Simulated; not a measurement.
## Two states of CoO

```xyz
4
Lattice="4.3748 2.1874 2.1874 2.1874 4.3748 2.1874 2.1874 2.1874 4.3748" Properties=species:S:1:pos:R:3 pbc="T T T"
Co    0.0000    0.0000    0.0000
Co    4.3748    4.3748    4.3748
O     2.1874    2.1874    2.1874
O     6.5622    6.5622    6.5622
```

Single point with PBE, with U_eff = 3.17 eV on Co d (all-electron-ortho-atomic projectors). Cutoff 420 eV, PAW datasets, 7×7×7 Γ-centred k mesh, fermi-dirac filling (width 0.0208 eV).

State A: Co1 up, Co2 up (collinear spin). State B: Co1 up, Co2 down (collinear spin).

Question: Compare the two self-consistent states.

Answer: State B is lower by 39.3 meV an atom at zero smearing.

```tsv
state	free energy (meV/atom)	largest moment in a small sphere (μB)	net moment (μB/cell)	gap on mesh (eV)	pressure (GPa)	largest force (eV/Å)
A	39.3	2.62	6.00	1.05	-5.4	0.06
B	0.0	2.56	0.00	1.90	-7.4	0.00
```

Origin: a known structure type with other elements, at an estimated volume, so it need not be a known compound. Caveats: gaps of Fe, Co and Ni magnets come out low on these datasets; the state breaks the symmetry of the cell; an odd or shifted mesh can miss the band edges, so this level's true gap may be smaller.

Cost: of two timed runs behind this (inputs of 4 atoms), the shorter needed 57 s of wall time and the longer 3.2 min, on one thread (processor not recorded). The program was a development build.
